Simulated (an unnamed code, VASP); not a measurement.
## GaP (GaP(110)) in two plane-wave programs

Wanted: the spread between two codes on one cell, functional and k mesh. The structure shown is the end of the VASP relaxation below.

Main program and level: unnamed code; plane waves, with VASP 6.6.1 beside it; single point at PBE and band structure at PBE.

## (1) The starting structure

The cell holds 18 atoms: 9 Ga and 9 P. Its edges and angles: a = 3.835 Å, b = 5.423 Å, c = 31.837 Å, α = 90.0°, β = 90.0°, γ = 90.0°. It derives from GaP. As first built, before any earlier steps moved the atoms: 9 layers, strained by -2 % in the plane. Vacuum lies along c.

## (2) VASP: relaxation, PBE

This run makes the geometry at which the two programs are then compared.

Lines of VASP's logs that name or quote its potential files are left out.

INCAR

```
SYSTEM = GaP
PREC = Normal
ENCUT = 320
EDIFF = 1E-05
NELM = 120
ISMEAR = 0
SIGMA = 0.03
LREAL = Auto
ALGO = Fast
GGA = PE
NBANDS = 54
LORBIT = 11
LWAVE = .FALSE.
LCHARG = .FALSE.
KPAR = 2
NCORE = 2
IBRION = 2
NSW = 60
ISIF = 2
EDIFFG = -0.03
POTIM = 0.4
MAXMIX = 40
IDIPOL = 3
LDIPOL = .TRUE.
DIPOL = 0.5 0.5 0.5
```

POSCAR

```
GaP
1.0
    3.8348022126      0.0000000000      0.0000000000
    0.0000000000      5.4232292981      0.0000000000
    0.0000000000      0.0000000000     31.8371266968
Ga P
9 9
Direct
    0.0000000000      0.0000000000      0.2512789600
    0.5000000000      0.5000000000      0.3134592200
    0.0000000000      0.0000000000      0.3756394800
    0.5000000000      0.5000000000      0.4378197400
    0.0000000000      0.0000000000      0.5000000000
    0.5000000000      0.5000000000      0.5621802600
    0.0000000000      0.0000000000      0.6243605200
    0.5000000000      0.5000000000      0.6865407800
    0.0000000000      0.0000000000      0.7487210400
    0.0000000000      0.7500000000      0.3134592200
    0.5000000000      0.2500000000      0.2512789600
    0.0000000000      0.7500000000      0.4378197400
    0.5000000000      0.2500000000      0.3756394800
    0.0000000000      0.7500000000      0.5621802600
    0.5000000000      0.2500000000      0.5000000000
    0.0000000000      0.7500000000      0.6865407800
    0.5000000000      0.2500000000      0.6243605200
    0.5000000000      0.2500000000      0.7487210400
```

KPOINTS

```
Automatic mesh
0
Gamma
6 5 1
0 0 0
```

The projector-augmented-wave data sets are Ga and P (PBE family, release 64).

Command:

```console
> mpirun -np 4 vasp_std
```

Numbers of over 12 decimals in the logs are rounded to 6 here.

Output:

```text
[banner, memory and clock lines left out]
running    4 mpi-ranks, on    1 nodes
 distrk:  each k-point on    2 cores,    2 groups
 distr:  one band on    2 cores,    1 groups

 POSCAR found type information on POSCAR GaP
 POSCAR found :  2 types and      18 ions
 LDA part: xc-table for (Slater+PW92), standard interpolation
 POSCAR, INCAR and KPOINTS ok, starting setup
 FFT: planning ... GRIDC
 FFT: planning ... GRID_SOFT
 FFT: planning ... GRID
 WAVECAR not read
 entering main loop
       N       E                     dE             d eps       ncg     rms          rms(c)
DAV:   1     0.296055830252E+03    0.29606E+03   -0.19302E+04  1296   0.701E+02
DAV:   2    -0.465245943901E+02   -0.34258E+03   -0.32836E+03  1714   0.157E+02
DAV:   3    -0.805651822205E+02   -0.34041E+02   -0.33627E+02  1560   0.508E+01
DAV:   4    -0.819066070289E+02   -0.13414E+01   -0.13370E+01  1848   0.114E+01
DAV:   5    -0.819427120381E+02   -0.36105E-01   -0.36079E-01  1756   0.176E+00    0.150E+01
RMM:   6    -0.789141248133E+02    0.30286E+01   -0.40219E+00  1296   0.445E+00    0.889E+00
RMM:   7    -0.785867145451E+02    0.32741E+00   -0.47061E+00  1296   0.477E+00    0.269E+00
RMM:   8    -0.784863191133E+02    0.10040E+00   -0.88635E-01  1297   0.247E+00    0.697E-01
RMM:   9    -0.784563994194E+02    0.29920E-01   -0.80593E-02  1323   0.880E-01    0.280E-01
RMM:  10    -0.784591487594E+02   -0.27493E-02   -0.25744E-02  1546   0.408E-01    0.227E-01
RMM:  11    -0.784586501903E+02    0.49857E-03   -0.41357E-03  1305   0.182E-01    0.778E-02
RMM:  12    -0.784592063350E+02   -0.55614E-03   -0.16347E-03  1367   0.112E-01    0.502E-02
RMM:  13    -0.784595016577E+02   -0.29532E-03   -0.42064E-04  1414   0.535E-02    0.275E-02
RMM:  14    -0.784597312511E+02   -0.22959E-03   -0.17179E-04  1214   0.315E-02    0.131E-02
RMM:  15    -0.784598429066E+02   -0.11166E-03   -0.62094E-05  1025   0.168E-02    0.949E-03
RMM:  16    -0.784599424257E+02   -0.99519E-04   -0.25755E-05   943   0.121E-02    0.119E-02
RMM:  17    -0.784599953952E+02   -0.52969E-04   -0.19250E-05   915   0.948E-03    0.566E-03
RMM:  18    -0.784600118216E+02   -0.16426E-04   -0.12301E-05   903   0.622E-03    0.349E-03
RMM:  19    -0.784600485963E+02   -0.36775E-04   -0.40092E-06   778   0.447E-03    0.542E-03
RMM:  20    -0.784600674048E+02   -0.18809E-04   -0.23799E-06   676   0.351E-03    0.226E-03
RMM:  21    -0.784600887697E+02   -0.21365E-04   -0.12756E-06   592   0.292E-03    0.127E-03
RMM:  22    -0.784600947926E+02   -0.60230E-05   -0.27166E-07   460   0.210E-03
   1 F= -.78460095E+02 E0= -.78460095E+02  d E =-.784601E+02
[... from here on, the cycles between the ionic steps are left out ...]
   2 F= -.78853620E+02 E0= -.78853620E+02  d E =-.393525E+00
  11 F= -.79811976E+02 E0= -.79811976E+02  d E =-.250207E-01
  12 F= -.79823177E+02 E0= -.79823177E+02  d E =-.112010E-01
  13 F= -.79823503E+02 E0= -.79823503E+02  d E =-.115265E-01
  14 F= -.79828601E+02 E0= -.79828601E+02  d E =-.509848E-02
  15 F= -.79828728E+02 E0= -.79828728E+02  d E =-.522555E-02
  16 F= -.79830892E+02 E0= -.79830892E+02  d E =-.216356E-02
  17 F= -.79831764E+02 E0= -.79831764E+02  d E =-.303527E-02
  18 F= -.79833143E+02 E0= -.79833143E+02  d E =-.137985E-02
  19 F= -.79834103E+02 E0= -.79834103E+02  d E =-.233900E-02
  20 F= -.79835085E+02 E0= -.79835085E+02  d E =-.332089E-02
 curvature:  -6.11 expect dE=-0.584E-02 dE for cont linesearch -0.143E-04
 trial: gam= 0.20362 g(F)=  0.956E-03 g(S)=  0.000E+00 ort = 0.122E-03 (trialstep = 0.121E+01)
 search vector abs. value=  0.127E-02
 bond charge predicted
       N       E                     dE             d eps       ncg     rms          rms(c)
DAV:   1    -0.798357085547E+02   -0.62477E-03   -0.28347E-02  1404   0.486E-01    0.786E-02
RMM:   2    -0.798357486371E+02   -0.40082E-04   -0.17906E-03  1296   0.147E-01    0.595E-02
RMM:   3    -0.798358699133E+02   -0.12128E-03   -0.26832E-04  1331   0.626E-02    0.365E-02
RMM:   4    -0.798358806426E+02   -0.10729E-04   -0.67250E-05  1265   0.304E-02    0.410E-02
RMM:   5    -0.798359028909E+02   -0.22248E-04   -0.20843E-05   917   0.156E-02    0.502E-02
RMM:   6    -0.798359077742E+02   -0.48833E-05   -0.10510E-05   886   0.998E-03
  21 F= -.79835908E+02 E0= -.79835908E+02  d E =-.823265E-03
 trial-energy change:   -0.000823  1 .order   -0.000761   -0.001189   -0.000333
 step:   1.5155(harm=  1.6822)  dis= 0.00311  next Energy=   -79.835950 (dE=-0.866E-03)
 reached required accuracy - stopping structural energy minimisation
```

OUTCAR, selected parts (step 2):

```text
ion  position               nearest neighbor table
   1  0.000  0.000  0.251-  11 2.35  11 2.35  10 2.40
   2  0.500  0.500  0.313-  10 2.35  10 2.35  13 2.40  11 2.40
   3  0.000  0.000  0.376-  13 2.35  13 2.35  10 2.40  12 2.40
   4  0.500  0.500  0.438-  12 2.35  12 2.35  15 2.40  13 2.40
   5  0.000  0.000  0.500-  15 2.35  15 2.35  12 2.40  14 2.40
   6  0.500  0.500  0.562-  14 2.35  14 2.35  15 2.40  17 2.40
   7  0.000  0.000  0.624-  17 2.35  17 2.35  16 2.40  14 2.40
   8  0.500  0.500  0.687-  16 2.35  16 2.35  18 2.40  17 2.40
   9  0.000  0.000  0.749-  18 2.35  18 2.35  16 2.40
  10  0.000  0.750  0.313-   2 2.35   2 2.35   3 2.40   1 2.40
  11  0.500  0.250  0.251-   1 2.35   1 2.35   2 2.40
  12  0.000  0.750  0.438-   4 2.35   4 2.35   5 2.40   3 2.40
  13  0.500  0.250  0.376-   3 2.35   3 2.35   2 2.40   4 2.40
  14  0.000  0.750  0.562-   6 2.35   6 2.35   5 2.40   7 2.40
  15  0.500  0.250  0.500-   5 2.35   5 2.35   6 2.40   4 2.40
  16  0.000  0.750  0.687-   8 2.35   8 2.35   9 2.40   7 2.40
  17  0.500  0.250  0.624-   7 2.35   7 2.35   8 2.40   6 2.40
  18  0.500  0.250  0.749-   9 2.35   9 2.35   8 2.40

  LATTYP: Found a simple orthorhombic cell.
 ALAT       =     3.8348022126
 B/A-ratio  =     1.4142135624
 C/A-ratio  =     8.3021561300

 Subroutine GETGRP returns: Found  4 space group operations
 (whereof  4 operations were pure point group operations)

The static configuration has the point symmetry C_2v.

 Found     12 irreducible k-points:

   k-points           NKPTS =     12   k-points in BZ     NKDIM =     12   number of bands    NBANDS=     54

   dimension x,y,z NGX =    18 NGY =   24 NGZ =  140
   dimension x,y,z NGXF=    36 NGYF=   48 NGZF=  280

   ENCUT  =  320.0 eV  23.52 Ry    4.85 a.u.   5.59  7.91 46.44*2*pi/ulx,y,z

   NELECT =      72.0000    total number of electrons

 k-points in reciprocal lattice and weights: Automatic mesh
   0.00000000  0.00000000  0.00000000       0.033
   0.16666667  0.00000000  0.00000000       0.067
   0.33333333  0.00000000  0.00000000       0.067
   0.50000000  0.00000000  0.00000000       0.033
   0.00000000  0.20000000  0.00000000       0.067
   0.16666667  0.20000000  0.00000000       0.133
   0.33333333  0.20000000  0.00000000       0.133
   0.50000000  0.20000000  0.00000000       0.067
   0.00000000  0.40000000  0.00000000       0.067
   0.16666667  0.40000000  0.00000000       0.133
   0.33333333  0.40000000  0.00000000       0.133
   0.50000000  0.40000000  0.00000000       0.067

 dipolmoment           0.000000      0.000000      0.000000 electrons x Angstroem

 average (electrostatic) potential at core
       1 -17.8062       2 -17.5594       3 -17.5526       4 -17.5553       5 -17.5426
       6 -17.5553       7 -17.5526       8 -17.5594       9 -17.8062      10 -88.5697
      11 -88.1632      12 -88.5108      13 -88.4910      14 -88.5108      15 -88.5011
      16 -88.5697      17 -88.4910      18 -88.1632

 E-fermi :  -0.2747

 k-point     1 :       0.0000    0.0000    0.0000
  band No.  band energies     occupation
    ...
     32      -0.8841      2.00000
     33      -0.7740      2.00000
     34      -0.7048      2.00000
     35      -0.5467      2.00000
     36      -0.4395      2.00000
     37       1.0923      0.00000
     38       1.3117      0.00000
     39       1.5049      0.00000
     40       1.5232      0.00000
     41       1.6395      0.00000
    ...

 k-point     2 :       0.1667    0.0000    0.0000
  band No.  band energies     occupation
    ...
     32      -1.7026      2.00000
     33      -1.4546      2.00000
     34      -1.3813      2.00000
     35      -1.0849      2.00000
     36      -0.9701      2.00000
     37       1.3098      0.00000
     38       1.7425      0.00000
     39       1.8705      0.00000
     40       2.3617      0.00000
     41       2.4294      0.00000
    ...

 k-point     3 :       0.3333    0.0000    0.0000
  band No.  band energies     occupation
    ...
     32      -2.2897      2.00000
     33      -2.1133      2.00000
     34      -1.8376      2.00000
     35      -1.5279      2.00000
     36      -1.2767      2.00000
     37       0.9819      0.00000
     38       1.1269      0.00000
     39       1.5711      0.00000
     40       1.7767      0.00000
     41       2.0366      0.00000
    ...

  Total        6.7140519      4.4408609     -0.4900791      0.0000000      0.0000000      0.0000000
  in kB       16.2465248     10.7459039     -1.1858832      0.0000000      0.0000000      0.0000000
  external PRESSURE =       8.6021818 kB  Pullay stress =       0.0000000 kB

  energy-cutoff  :      320.00
  volume of cell :      662.12
      direct lattice vectors                 reciprocal lattice vectors
     3.834802213  0.000000000  0.000000000     0.260769642  0.000000000  0.000000000
     0.000000000  5.423229298  0.000000000     0.000000000  0.184391982  0.000000000
     0.000000000  0.000000000 31.837126697     0.000000000  0.000000000  0.031409870

 POSITION                                       TOTAL-FORCE (eV/Angst)
 -----------------------------------------------------------------------------------
      0.00000      0.30447      8.40444        -0.000000      0.000393     -0.000717
      1.91740      2.60962      9.87038        -0.000000      0.000664      0.026526
      0.00000      5.35792     11.98207         0.000000     -0.001487     -0.004023
      1.91740      2.64303     13.91780        -0.000000     -0.003822      0.003391
      0.00000      5.36789     15.91856        -0.000000     -0.010713      0.000000
      1.91740      2.64303     17.91933        -0.000000     -0.003822     -0.003391
      3.83480      5.35792     19.85506         0.000000     -0.001487      0.004023
      1.91740      2.60962     21.96675        -0.000000      0.000664     -0.026526
      0.00000      0.30447     23.43269        -0.000000      0.000393      0.000717
      0.00000      4.00273     10.00233        -0.000000     -0.000512     -0.019451
      1.91740      1.46666      7.74822         0.000000      0.003824      0.018007
      0.00000      4.02614     13.94682        -0.000000     -0.004507      0.007688
      1.91740      1.32469     11.92065        -0.000000      0.013415      0.008328
      0.00000      4.02614     17.89030         0.000000     -0.004507     -0.007688
      1.91740      1.32647     15.91856        -0.000000     -0.005222      0.000000
      0.00000      4.00273     21.83480        -0.000000     -0.000512      0.019451
      1.91740      1.32469     19.91648        -0.000000      0.013415     -0.008328
      1.91740      1.46666     24.08890        -0.000000      0.003824     -0.018007
 -----------------------------------------------------------------------------------
    total drift:                               -0.000000      0.022770      0.000010

  FREE ENERGIE OF THE ION-ELECTRON SYSTEM (eV)
  ---------------------------------------------------
  free  energy   TOTEN  =       -79.8359077742 eV

  energy  without entropy=      -79.8359077742  energy(sigma->0) =      -79.83590777

 reached required accuracy - stopping structural energy minimisation

 vacuum level on the upper side and lower side of the slab         4.670         4.670

 total charge
# of ion       s       p       d       tot
------------------------------------------
    1        1.136   1.081   0.130   2.347
    2        1.066   1.220   0.160   2.446
    3        1.071   1.251   0.162   2.485
    4        1.070   1.246   0.162   2.477
    5        1.070   1.257   0.164   2.491
    6        1.070   1.246   0.162   2.477
    7        1.071   1.251   0.162   2.485
    8        1.066   1.220   0.160   2.446
    9        1.136   1.081   0.130   2.347
   10        1.028   1.514   0.000   2.542
   11        1.074   1.421   0.000   2.495
   12        1.024   1.521   0.000   2.546
   13        1.026   1.510   0.000   2.537
   14        1.024   1.521   0.000   2.546
   15        1.025   1.517   0.000   2.541
   16        1.028   1.514   0.000   2.542
   17        1.026   1.510   0.000   2.537
   18        1.074   1.421   0.000   2.495
--------------------------------------------------
tot         19.087  24.301   1.392  44.780

[... 3 further parts left out ...]
```

CONTCAR:

```
GaP
   1.00000000000000
     3.8348022126000001    0.0000000000000000    0.0000000000000000
     0.0000000000000000    5.4232292980999999    0.0000000000000000
     0.0000000000000000    0.0000000000000000   31.8371266967999986
  Ga              P
     9     9
Direct
     0.0000000000000000    0.0561416215553255    0.2639823694924772
     0.5000000000000000    0.4811920866440019    0.3100273971231730
     0.0000000000000000    0.9879578889924933    0.3763552188191165
     0.5000000000000000    0.4873533203338545    0.4371562476363599
     0.0000000000000000    0.9897957965027535    0.5000000000000000
     0.5000000000000000    0.4873533203338545    0.5628437523636400
     1.0000000000000000    0.9879578889924933    0.6236447811808834
     0.5000000000000000    0.4811920866440019    0.6899726028768272
     0.0000000000000000    0.0561416215553255    0.7360176305075229
     0.0000000000000000    0.7380718287788403    0.3141718653844851
     0.5000000000000000    0.2704396953534253    0.2433707345620443
     0.0000000000000000    0.7423880831527896    0.4380678574715676
     0.5000000000000000    0.2442625456017106    0.3744259169842210
     0.0000000000000000    0.7423880831527896    0.5619321425284324
     0.5000000000000000    0.2445900626723651    0.5000000000000000
     0.0000000000000000    0.7380718287788403    0.6858281346155145
     0.5000000000000000    0.2442625456017106    0.6255740830157792
     0.5000000000000000    0.2704396953534253    0.7566292654379554
```

The data set Ga keeps the semicore shell frozen, which is cheaper and a little less accurate. The run keeps the 4 symmetry operations of its start, so it cannot find a distortion of lower symmetry.

[end of part 1 of 3]

[Lines on the potential files, build, host, timing and source positions are cut from VASP's logs without a mark.]

[Logs are printed without paths, hosts, clocks, repeated set-up lines and the standing remarks that a program may print on its own settings, such as how far it seeks lower states.]

[Hosts, paths, dates, database ids (printed as entryN), source tags and the programs' standing remarks are cut or masked in the printed files.]
